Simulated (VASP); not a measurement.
Wanted: the native input for a VASP 6.6.1 run.

* Task: single point
* Functional: PBE
* Potentials or basis: VASP PAW PBE potentials, release 64 (Zr_sv, Se)
* Cutoff: 520 eV
* k mesh: 2 × 2 × 2
* Occupations: fermi-dirac, width 0.02 eV
* Spin: no spin polarisation
* Dipole correction: no
* Further INCAR settings: ALGO = Fast; EDIFF = 1e-06; NBANDS = 19

The structure of ZrSe2 lies in POSCAR:

```
ZrSe2
1.0
    0.0000000000      3.2910335764      3.2910335764
    3.2910335764      0.0000000000      3.2910335764
    3.2910335764      3.2910335764      0.0000000000
Zr Se
1 2
Direct
    0.0000000000      0.0000000000      0.0000000000
    0.2500000000      0.2500000000      0.2500000000
    0.7500000000      0.7500000000      0.7500000000
```

The cell was built by a generator and needn't be a form met in nature.

One way to write it, as run:

INCAR

```
SYSTEM = ZrSe2
  PREC = Accurate
  ENCUT = 520
  EDIFF = 1E-6
  ISMEAR = -1
  SIGMA = 0.02
  LREAL = .FALSE.
  LASPH = .TRUE.
  NELM = 80
  ALGO = Fast
  ISIF = 2
  LWAVE = .FALSE.
  LCHARG = .FALSE.
  GGA = PE
  NBANDS = 19
```

KPOINTS

```
regular mesh
0
G
  2 2 2
  0 0 0
```

Potentials or basis: VASP PAW PBE potentials, release 64 (Zr_sv, Se).

Launch:

```sh
$ cat potpaw_PBE.64/Zr_sv/POTCAR potpaw_PBE.64/Se/POTCAR > POTCAR
$ mpirun -np 1 vasp_std > vasp.out
```

Results of the run:

- Pressure: -1.4 GPa
- Band gap on the k mesh: 0.05 eV, indirect (least direct gap 0.42 eV)

Caveat: the k mesh is coarse (spacing up to 0.83 Å⁻¹), so the values aren't converged.

Wall time 8.1 s on 1 thread of AMD EPYC 9R45 (Zen 5) (shared host), peak memory 0.16 GiB.
